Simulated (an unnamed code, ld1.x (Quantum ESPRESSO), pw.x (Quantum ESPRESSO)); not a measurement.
# Equation-of-state test of one RRKJ potential (Cr)

chromium (Cr), norm-conserving RRKJ (Kleinman–Bylander form), made with ld1.x (Quantum ESPRESSO) 7.5 (PBE, scalar-relativistic). Core [Ar], reference 3d4 4s2 4p0. Waves: 4p (bound, empty): rc 3.40 bohr; 3d (bound): rc 1.40 bohr; 4s (bound): rc 1.90 bohr. Local part: the s channel. Core correction: a·sin(br)/r model core inside 1.30 bohr. rho0 = 0.02.

Atomic tests: cutoffs needed: 80 Ry and 100 Ry (the cutoffs (Ry, on a coarse ladder) from which the occupation-weighted sum of valence levels, in a spherical-Bessel basis at the reference potential, stays within 10 and 1 mRy of its value at 400 Ry); ghost test: no extra level below or beside the all-electron valence levels (p, d, s, f tested) (spherical-Bessel basis up to 400 Ry, 20 bohr box); largest excitation error: -2154 meV (all-electron minus pseudo) for 3d2 4s0 4p0, out of 7 test configurations.

Crystal test: fcc Cr in pw.x 7.5, no spin, 15³ k-points, Fermi–Dirac smearing 0.01 Ry, cutoffs 120/480 Ry. The reference is all-electron LAPW (unnamed code) with the same functional, mesh and smearing; V0 and B0 come from Birch–Murnaghan fits to the pressures at five volumes. Errors are pseudo minus all-electron; Δ is the rms difference of the E(V) curves that follow from these fits, minima aligned, over ±6 % about the mean V0. Mesh and smearing are coarse, so the numbers serve the comparison and aren't converged zero-temperature values; the lattice is a test structure that the element need not adopt. Spin polarisation and strong correlation are left out, which matters for this element.

All-electron: a0 = 3.626 Å (V0 = 11.92 Å³/atom), B0 = 234.3 GPa.

Question: How far does the potential miss the all-electron equation of state?

Answer: mean pressure error (GPa): +9.77; a0 (Å): 3.674; a0 error (%): +1.31; B0 error (%): -1.9; Δ (meV/atom): 24.2. The largest radius (3.40 bohr) exceeds half the bond length (2.42 bohr), so the spheres overlap, which is one possible source of error among others. This is a poor potential for the solid.

| V (Å³/atom) | P all-electron (GPa) | P pseudo (GPa) |
| --- | --- | --- |
| 11.350 | 12.72 | 24.43 |
| 11.648 | 5.67 | 16.29 |
| 11.947 | -0.53 | 9.13 |
| 12.246 | -5.97 | 2.83 |
| 12.544 | -10.76 | -2.70 |

Question: At the middle volume, how do free energy and pressure move when the wave cutoff is lowered (ecutrho kept at four times it)?

Answer:

```csv
cutoff (Ry),shift of F (meV/atom),shift of P (GPa)
54,+6005.0,-347.39
72,+403.3,-46.92
96,+9.8,+0.41
```

The run at the middle volume (120 k-points, 7 iterations) took about 20 s on one core of a shared host (Neoverse-V2, 96 threads, 742 GiB, load 41).
